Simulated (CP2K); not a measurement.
# PBE/DZVP on SnO: a test of settings, part 2 of 2

Aim: start from a run with usual settings and see what each changed setting does to the results.

CP2K 2026.2.

## 6. Change: ALPHA = 0.6

Input file run.inp:

```
&GLOBAL
 PROJECT run
 RUN_TYPE ENERGY_FORCE
 PRINT_LEVEL LOW
&END GLOBAL
&FORCE_EVAL
 METHOD QS
 STRESS_TENSOR ANALYTICAL
 &DFT
  BASIS_SET_FILE_NAME BASIS_MOLOPT
  POTENTIAL_FILE_NAME GTH_POTENTIALS
  &QS
   EXTRAPOLATION USE_GUESS
  &END QS
  &MGRID
   CUTOFF 500
   REL_CUTOFF 50
  &END MGRID
  &XC
   &XC_FUNCTIONAL PBE
   &END XC_FUNCTIONAL
  &END XC
  &KPOINTS
   SCHEME MONKHORST-PACK 5 5 5
   SYMMETRY F
   FULL_GRID F
  &END KPOINTS
  &SCF
   ADDED_MOS 8
   EPS_SCF 1e-6
   MAX_SCF 80
   &DIAGONALIZATION
   &END DIAGONALIZATION
   &MIXING
    METHOD BROYDEN_MIXING
    ALPHA 0.6
   &END MIXING
   &SMEAR
    METHOD FERMI_DIRAC
    ELECTRONIC_TEMPERATURE [K] 232
   &END SMEAR
   &PRINT
    &ITERATION_INFO
    &END ITERATION_INFO
   &END PRINT
  &END SCF
  &PRINT
   &BAND_STRUCTURE
    FILE_NAME bands.bs
    ADDED_MOS 6
    &KPOINT_SET
     UNITS B_VECTOR
     SPECIAL_POINT 0.00000000 0.00000000 0.00000000
     NPOINTS 0
    &END KPOINT_SET
    &KPOINT_SET
     UNITS B_VECTOR
     SPECIAL_POINT 0.00000000 0.50000000 0.00000000
     NPOINTS 0
    &END KPOINT_SET
    &KPOINT_SET
     UNITS B_VECTOR
     SPECIAL_POINT 0.50000000 0.50000000 0.00000000
     NPOINTS 0
    &END KPOINT_SET
    &KPOINT_SET
     UNITS B_VECTOR
     SPECIAL_POINT 0.50000000 0.50000000 0.50000000
     NPOINTS 0
    &END KPOINT_SET
    &KPOINT_SET
     UNITS B_VECTOR
     SPECIAL_POINT 0.00000000 0.12500000 -0.50000000
     NPOINTS 0
    &END KPOINT_SET
   &END BAND_STRUCTURE
  &END PRINT
 &END DFT
 &SUBSYS
  &CELL
   A 3.10340678 0.00000000 0.00000000
   B -0.00000000 3.10340678 0.00000000
   C -0.00000000 -0.00000000 3.10340678
  &END CELL
  &COORD
   SCALED
   Sn -0.00000000 -0.00000000 0.00000000
   O 0.50000000 0.50000000 0.50000000
  &END COORD
  &KIND Sn
   BASIS_SET DZVP-MOLOPT-SR-GTH
   POTENTIAL GTH-PBE
  &END KIND
  &KIND O
   BASIS_SET DZVP-MOLOPT-SR-GTH
   POTENTIAL GTH-PBE
  &END KIND
 &END SUBSYS
 &PRINT
  &STRESS_TENSOR
  &END STRESS_TENSOR
  &FORCES
  &END FORCES
 &END PRINT
&END FORCE_EVAL
```

Run with:

```
$ cp2k.psmp -i run.inp
```

Log, cut to the lines that bear on the results:

```text
[...]
 CP2K| version string:                                       CP2K version 2026.2
[...]
                             - Atoms:                                          2
[...]
                             - Spherical basis functions:                     26
[...]
 Number of electrons:                                                         10
[...]
     1 NoMix/Diag. 0.60E+00    0.4     0.43243184       -19.5479049947 -1.95E+01
[...]
     9 Broy./Diag. 0.60E+00    0.5     0.00000032       -19.4840480102 -2.01E-04
  *** SCF run converged in     9 steps ***
[...]
  Overlap energy of the core charge distribution:               0.00000000005889
  Self energy of the core charge distribution:                -48.98656520855599
  Core Hamiltonian energy:                                     13.29882266794007
  Hartree energy:                                              20.72985691439701
  Exchange-correlation energy:                                 -4.52616238403125
  Electronic entropic energy:                                  -0.00000000000008
  Fermi energy:                                                 0.24381445040905
  Total energy:                                               -19.48404801019133
  Total energy (extrapolated to T->0):                        -19.48404801019129
[...]
 ENERGY| Total FORCE_EVAL ( QS ) energy [hartree]            -19.484047238150243
 FORCES| Atomic forces [hartree/bohr]
 FORCES|   Atom     x               y               z               |f|
 FORCES|      1  1.66482622E-12  1.66513163E-12  1.66657237E-12   2.88474837E-12
 FORCES|      2 -9.14736461E-13 -9.13958839E-13 -9.28527415E-13   1.59192547E-12
 FORCES| Sum     7.50089759E-13  7.51172794E-13  7.38044953E-13
 FORCES| Total atomic force                                       1.29290586E-12
 STRESS| Analytical stress tensor [bar]
 STRESS|                        x                   y                   z
 STRESS|      x        6.17389363420E+04   8.46309642028E-07   8.46906843168E-07
 STRESS|      y        8.46309642028E-07   6.17389133229E+04   8.45968458012E-07
 STRESS|      z        8.46906843168E-07   8.45968458012E-07   6.17389065786E+04
 STRESS| 1/3 Trace                                             6.17389187478E+04
 STRESS| Determinant                                           2.35329871600E+14
[...]
```

Run time: 6.2 s. Hardware: 2 threads of Arm Neoverse V2, shared host; peak memory 0.22 GiB.

Neither run has a gap; the energy moves by 0.0 meV/atom.

## 7. Change: CUTOFF = 200

run.inp: that of step 6 with these lines changed.

```diff
@@ -15,3 +15,3 @@
   &MGRID
-   CUTOFF 500
+   CUTOFF 200
    REL_CUTOFF 50
@@ -35,3 +35,3 @@
     METHOD BROYDEN_MIXING
-    ALPHA 0.6
+    ALPHA 0.3
    &END MIXING
```

Run with:

```
$ cp2k.psmp -i run.inp
```

Log, cut to the lines that bear on the results:

```text
[...]
 CP2K| version string:                                       CP2K version 2026.2
[...]
                             - Atoms:                                          2
[...]
                             - Spherical basis functions:                     26
[...]
 Number of electrons:                                                         10
[...]
     1 NoMix/Diag. 0.30E+00    0.3     0.43301956       -19.5486508049 -1.95E+01
[...]
     8 Broy./Diag. 0.30E+00    0.4     0.00000087       -19.4847850707  1.60E-03
  *** SCF run converged in     8 steps ***
[...]
  Overlap energy of the core charge distribution:               0.00000000005889
  Self energy of the core charge distribution:                -48.98656520855599
  Core Hamiltonian energy:                                     13.29983651272145
  Hartree energy:                                              20.72820963242843
  Exchange-correlation energy:                                 -4.52626600731834
  Electronic entropic energy:                                  -0.00000000000009
  Fermi energy:                                                 0.24385044208827
  Total energy:                                               -19.48478507066563
  Total energy (extrapolated to T->0):                        -19.48478507066559
[...]
 ENERGY| Total FORCE_EVAL ( QS ) energy [hartree]            -19.484803463000333
 FORCES| Atomic forces [hartree/bohr]
 FORCES|   Atom     x               y               z               |f|
 FORCES|      1 -2.75313505E-12 -2.75514959E-12 -2.75402754E-12   4.77024837E-12
 FORCES|      2 -6.65162687E-13 -6.61184757E-13 -6.48804877E-13   1.14041854E-12
 FORCES| Sum    -3.41829773E-12 -3.41633435E-12 -3.40283242E-12
 FORCES| Total atomic force                                       5.91061488E-12
 STRESS| Analytical stress tensor [bar]
 STRESS|                        x                   y                   z
 STRESS|      x        6.55097059796E+04  -6.76166389826E-06  -6.76251240954E-06
 STRESS|      y       -6.76166389826E-06   6.55096829387E+04  -6.76241717623E-06
 STRESS|      z       -6.76251240954E-06  -6.76241717623E-06   6.55096762037E+04
 STRESS| 1/3 Trace                                             6.55096883740E+04
 STRESS| Determinant                                           2.81136090085E+14
[...]
```

Run time: 4.8 s. Hardware: 2 threads of Arm Neoverse V2, shared host; peak memory 0.18 GiB.

Neither run has a gap; the energy moves by -10.3 meV/atom.

## 8. Change: ELECTRONIC_TEMPERATURE = 20000

run.inp: that of step 7 with these lines changed.

```diff
@@ -15,3 +15,3 @@
   &MGRID
-   CUTOFF 200
+   CUTOFF 500
    REL_CUTOFF 50
@@ -39,3 +39,3 @@
     METHOD FERMI_DIRAC
-    ELECTRONIC_TEMPERATURE [K] 232
+    ELECTRONIC_TEMPERATURE [K] 20000
    &END SMEAR
```

Run with:

```
$ cp2k.psmp -i run.inp
```

Log, cut to the lines that bear on the results:

```text
[...]
 CP2K| version string:                                       CP2K version 2026.2
[...]
                             - Atoms:                                          2
[...]
                             - Spherical basis functions:                     26
[...]
 Number of electrons:                                                         10
[...]
     1 NoMix/Diag. 0.30E+00    0.4     0.34315876       -19.5479049947 -1.95E+01
[...]
    10 Broy./Diag. 0.30E+00    0.5     0.00000008       -19.6173785288 -9.54E-07
  *** SCF run converged in    10 steps ***
[...]
  Overlap energy of the core charge distribution:               0.00000000005889
  Self energy of the core charge distribution:                -48.98656520855599
  Core Hamiltonian energy:                                     13.44708819488958
  Hartree energy:                                              20.70999831965541
  Exchange-correlation energy:                                 -4.50464852567826
  Electronic entropic energy:                                  -0.28325130938444
  Fermi energy:                                                 0.24610332742560
  Total energy:                                               -19.61737852878793
  Total energy (extrapolated to T->0):                        -19.47575287409571
[...]
 ENERGY| Total FORCE_EVAL ( QS ) energy [hartree]            -19.617378979813335
 FORCES| Atomic forces [hartree/bohr]
 FORCES|   Atom     x               y               z               |f|
 FORCES|      1  1.74334426E-12  1.74286982E-12  1.74307479E-12   3.01913136E-12
 FORCES|      2 -7.60587908E-13 -7.61270351E-13 -7.66668358E-13   1.32128986E-12
 FORCES| Sum     9.82756355E-13  9.81599465E-13  9.76406436E-13
 FORCES| Total atomic force                                       1.69785662E-12
 STRESS| Analytical stress tensor [bar]
 STRESS|                        x                   y                   z
 STRESS|      x        2.41932378486E+05   1.79163495244E-06   1.79363396512E-06
 STRESS|      y        1.79163495244E-06   2.41932362962E+05   1.78972530906E-06
 STRESS|      z        1.79363396512E-06   1.78972530906E-06   2.41932371364E+05
 STRESS| 1/3 Trace                                             2.41932370937E+05
 STRESS| Determinant                                           1.41606094349E+16
[...]
```

Run time: 6.8 s. Hardware: 2 threads of Arm Neoverse V2, shared host; peak memory 0.22 GiB.

Against the reference run the gap moves by +0.48 eV and the energy by -1814.1 meV/atom. At a high electronic temperature the free energy holds a large −TS term.

## 9. Results

The summary covers parts 1 to 2.

| change | ends | gap (eV) | energy (meV/atom) | pressure (GPa) | time |
| --- | --- | --- | --- | --- | --- |
| none | converged | -0.23 | 0 | 6.2 | 5.8 s |
| XC_FUNCTIONAL = BP | converged | +0.06 | – | +0.9 | 6.8 s |
| KPOINTS = 7x7x7 | converged | +0.01 | -0.1 | -0.2 | 9.6 s |
| CUTOFF = 280 | converged | 0.00 | -5.2 | 0.0 | 6.9 s |
| ALPHA = 0.6 | converged | 0.00 | 0.0 | 0.0 | 6.2 s |
| CUTOFF = 200 | converged | 0.00 | -10.3 | +0.4 | 4.8 s |
| ELECTRONIC_TEMPERATURE = 20000 | converged | +0.48 | -1814.1 | +18.0 | 6.8 s |

The first row holds values, the others changes from it. Keys are the program's: temperature in eV (tblite) or K (CP2K), cutoffs in Ry, CUTOFP in Å. Among the numerical settings, ELECTRONIC_TEMPERATURE = 20000 moves the energy most (-1814.1 meV/atom). The changed runs test settings; they are no properties of the crystal.
